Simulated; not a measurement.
All numbers below come from DFT PBE, scalar-relativistic, plane waves, PAW. All cells share a 420 eV cutoff and Γ-centred k meshes spaced at most about 0.3 Å⁻¹ (about 0.25 or finer for metals, 2π included). No spin polarisation.

All energies are static (0 K, no zero-point motion).

Two forms of Sb₃Se were relaxed alike.

A.

```cif
data_structure
_symmetry_space_group_name_H-M 'P4/mmm'
_symmetry_Int_Tables_number 123
_cell_length_a 3.7103
_cell_length_b 3.7103
_cell_length_c 7.4373
_cell_angle_alpha 90.000
_cell_angle_beta 90.000
_cell_angle_gamma 90.000
_cell_volume 102.38
loop_
_atom_site_label
_atom_site_type_symbol
_atom_site_symmetry_multiplicity
_atom_site_Wyckoff_symbol
_atom_site_fract_x
_atom_site_fract_y
_atom_site_fract_z
_atom_site_occupancy
Sb1 Sb 2 h 0.50000 0.50000 0.75630 1
Sb2 Sb 1 b 0.00000 0.00000 0.50000 1
Se1 Se 1 a 0.00000 0.00000 0.00000 1
```

B.

```cif
data_structure
_symmetry_space_group_name_H-M 'R-3c:H'
_symmetry_Int_Tables_number 167
_cell_length_a 7.1547
_cell_length_b 7.1547
_cell_length_c 15.2832
_cell_angle_alpha 90.000
_cell_angle_beta 90.000
_cell_angle_gamma 120.000
_cell_volume 677.53
loop_
_atom_site_label
_atom_site_type_symbol
_atom_site_symmetry_multiplicity
_atom_site_Wyckoff_symbol
_atom_site_fract_x
_atom_site_fract_y
_atom_site_fract_z
_atom_site_occupancy
Sb1 Sb 18 e 0.92094 0.33333 0.08333 1
Se1 Se 6 b 0.33333 0.66667 0.16667 1
```

Problem. Which form is favoured at zero pressure, and by what margin per atom?

Solution. B is lower, by 39 meV/atom. A has Sb and Se ordered on bcc sites, space group P4/mmm (No. 123), 25.6 Å³/atom and no gap on its mesh; B has space group R-3c (No. 167), 28.2 Å³/atom and no gap. Counting Sb atoms around Se (those within 1.25 times the shortest such distance or 1.15 times the sum of covalent radii; a plus sign parts nearer from farther groups; the shortest distance is added where it is long for a bond), A has Se 8+2 from 3.2 Å and B has Se 6. The lower one is the more open, so pressure narrows the difference. Even the lower one lies +0.15 eV/atom against the reference forms of the elements (uncorrected), so neither is stable at this level. Both come from invented guesses. The lowest form computed isn't among them: it has space group Im-3m (No. 229), 28.6 Å³/atom and lies 145 meV/atom below the best shown.

Spin–orbit coupling, which can matter for Sb, is left out. In P4/mmm an odd number of electrons in the primitive cell allows no gap without spin; a larger cell or a magnetic state could open one. Cells relaxed within their symmetry can be saddle points. Some structure types and database cells were kept out of the candidates from the start, so a known form may be missing.
